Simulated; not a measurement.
Computed with DFT PBE, scalar-relativistic, plane waves, PAW. Settings: cutoff 420 eV, Γ-centred meshes spaced at most about 0.3 Å⁻¹, and about 0.25 Å⁻¹ or finer for metals (2π included), Gaussian smearing. No spin polarisation.

Temperature and zero-point effects are left out.

Two forms of Zr2F3 were relaxed alike.

1.

```cif
data_structure
_symmetry_space_group_name_H-M 'R-3m:H'
_symmetry_Int_Tables_number 166
_cell_length_a 7.0792
_cell_length_b 7.0792
_cell_length_c 6.0395
_cell_angle_alpha 90.000
_cell_angle_beta 90.000
_cell_angle_gamma 120.000
_cell_volume 262.12
loop_
_atom_site_label
_atom_site_type_symbol
_atom_site_symmetry_multiplicity
_atom_site_Wyckoff_symbol
_atom_site_fract_x
_atom_site_fract_y
_atom_site_fract_z
_atom_site_occupancy
Zr1 Zr 6 c 0.00000 0.00000 0.73518 1
F1 F 9 d 0.83333 0.66667 0.16667 1
```

2.

```cif
data_structure
_symmetry_space_group_name_H-M 'P-3m1'
_symmetry_Int_Tables_number 164
_cell_length_a 3.0045
_cell_length_b 3.0045
_cell_length_c 9.8505
_cell_angle_alpha 90.000
_cell_angle_beta 90.000
_cell_angle_gamma 120.000
_cell_volume 77.01
loop_
_atom_site_label
_atom_site_type_symbol
_atom_site_symmetry_multiplicity
_atom_site_Wyckoff_symbol
_atom_site_fract_x
_atom_site_fract_y
_atom_site_fract_z
_atom_site_occupancy
Zr1 Zr 2 d 0.66667 0.33333 0.80632 1
F1 F 1 a 0.00000 0.00000 0.00000 1
F2 F 2 d 0.66667 0.33333 0.34248 1
```

Task: Which is lower in energy, and by how much?

Result: Cell 2 is lower, by 227 meV/atom. Cell 1 has space group R-3m (No. 166), 17.5 Å³/atom and no gap on its mesh; cell 2 has space group P-3m1 (No. 164), 15.4 Å³/atom and no gap. Counting F atoms around Zr (those within 1.25 times the shortest such distance or 1.15 times the sum of covalent radii, 1.27 where that leaves under three; a plus sign parts nearer from farther groups), cell 1 has Zr 3 and cell 2 has Zr 3+3. Both come from invented guesses.

No dispersion correction is applied, so the spacing and binding between layers, chains or molecules are poorly described (P-3m1), and this can change margins and order among such cells. In R-3m, P-3m1 an odd number of electrons in the primitive cell allows no gap without spin; a larger cell or a magnetic state could open one. A magnetic state wasn't ruled out in cells without spin, among them R-3m, P-3m1. Cells relaxed within their symmetry can be saddle points.
